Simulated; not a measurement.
## Polymorphs of KCoF3

All numbers below come from DFT PBE, scalar-relativistic, plane waves, PAW. Settings: cutoff 420 eV, Γ-centred meshes spaced at most about 0.3 Å⁻¹, and about 0.25 Å⁻¹ or finer for metals (2π included), Gaussian smearing. Spin is collinear in cells that carry moments; the others ran without spin or lost their moments.

The zero of energy is the elements' standard structures at the same level (F₂ as a molecule); no fitted shifts are applied.

All energies are static (0 K, no zero-point motion). The comparison covers the computed candidates alone. The k mesh leaves some 4 meV/atom of noise in the energy of each metallic cell. Kohn–Sham gaps at this level usually fall short of measured ones. In such compounds of Co a zero gap at this level may well be an artefact, since no Hubbard U is applied. In Pm-3m at 12.9 Å³/atom an odd number of electrons in the primitive cell allows no gap without spin; a larger cell or a magnetic state could open one. Another magnetic order may lie lower.

Invented guesses and database cells were relaxed alike, and ends that match in structure, energy and magnetic state were merged. ΔE counts from the first row. Coordination counts F atoms around Co and K (those within 1.25 times the shortest such distance or 1.15 times the sum of covalent radii; a plus sign parts nearer from farther groups). The ends were matched against large subsets of the Crystallography Open Database and the Materials Project, so a missing match doesn't prove that a structure is unreported.

```
#                              reached from               type and space group  atoms  Å³/atom     coordination  ΔE (meV/atom)  gap on mesh (eV)           moments      in databases
1  KInCl3 type (Fm-3m), changed on relaxing                   P4/mmm (No. 123)     10     13.8       K 12, Co 6              0              0.00   opposed, 2.5 μB  loose match only
2                a cell as deposited in COD  cubic perovskite, Pm-3m (No. 221)      5     13.9       K 12, Co 6             10              0.00  parallel, 2.6 μB               COD
3  KInCl3 type (Fm-3m), changed on relaxing  cubic perovskite, Pm-3m (No. 221)      5     12.9       K 12, Co 6            164              0.00              none  loose match only
4                       Mg3BiSb type (P3m1)                     P3m1 (No. 156)      5     14.5  K 3+3+1, Co 4+3            187              0.99  parallel, 2.5 μB          no match
5                       CsPdBr3 type (Amm2)                      Amm2 (No. 38)      5     17.6      K 4, Co 1+4            191              0.71  parallel, 2.4 μB          no match
```

The lowest: Space group P4/mmm (No. 123), tetragonal, a = 4.159 Å, c = 3.996 Å. Around K lie 12 F at 2.88–2.94 Å and 8 Co at 3.56 Å; around Co lie 6 F at 2.00–2.08 Å and 8 K at 3.56 Å; F on a site of symmetry 4/mmm has 2 Co at 2.00 Å, 8 F at 2.88 Å and 4 K at 2.94 Å; F on a site of symmetry mmm has 2 Co at 2.08 Å, 4 K at 2.88 Å and 8 F at 2.88–2.94 Å. The opposed moments need a cell of 10 atoms. Its energy over the elements is −2.17 eV/atom. Whether it is stable depends on the other phases of the system, which aren't compared here. It is the arrangement that the Crystallography Open Database (COD) lists, with opposed moments near 2.5 μB, which lowers it by 10 meV/atom.

```yaml
crystal:
  lattice:
    - [5.88179, 0.00000, 0.00000]
    - [0.00000, 5.88179, 0.00000]
    - [0.00000, 0.00000, 3.99553]
  atoms:
    - { symbol: K, position: [0.00000, 0.50000, 0.50000] }
    - { symbol: K, position: [0.50000, 0.00000, 0.50000] }
    - { symbol: Co, position: [0.00000, 0.00000, 0.00000] }
    - { symbol: Co, position: [0.50000, 0.50000, 0.00000] }
    - { symbol: F, position: [0.00000, 0.00000, 0.50000] }
    - { symbol: F, position: [0.25000, 0.25000, 0.00000] }
    - { symbol: F, position: [0.75000, 0.25000, 0.00000] }
    - { symbol: F, position: [0.50000, 0.50000, 0.50000] }
    - { symbol: F, position: [0.75000, 0.75000, 0.00000] }
    - { symbol: F, position: [0.25000, 0.75000, 0.00000] }
```

The second: Space group Pm-3m (No. 221), cubic, a = 4.109 Å. K has 12 F at 2.91 Å and 8 Co at 3.56 Å; Co is surrounded by 6 F at 2.05 Å and 8 K at 3.56 Å; F has 2 Co at 2.05 Å, 4 K at 2.91 Å and 8 F at 2.91 Å. Counting F atoms around Co and K, the first and the second both have K 12, Co 6. The first is the arrangement of the second with opposed moments near 2.5 μB. Cells relaxed within their symmetry can be saddle points.

```cif
data_structure
_symmetry_space_group_name_H-M 'P 1'
_symmetry_Int_Tables_number 1
_cell_length_a 4.1089
_cell_length_b 4.1089
_cell_length_c 4.1089
_cell_angle_alpha 90.000
_cell_angle_beta 90.000
_cell_angle_gamma 90.000
_cell_volume 69.37
loop_
_atom_site_label
_atom_site_type_symbol
_atom_site_fract_x
_atom_site_fract_y
_atom_site_fract_z
_atom_site_occupancy
K1 K 0.00000 0.00000 0.00000 1
Co1 Co 0.50000 0.50000 0.50000 1
F1 F 0.00000 0.50000 0.50000 1
F2 F 0.50000 0.00000 0.50000 1
F3 F 0.50000 0.50000 0.00000 1
```

Some types were kept out of the candidates beforehand, so the set may lack a known form.
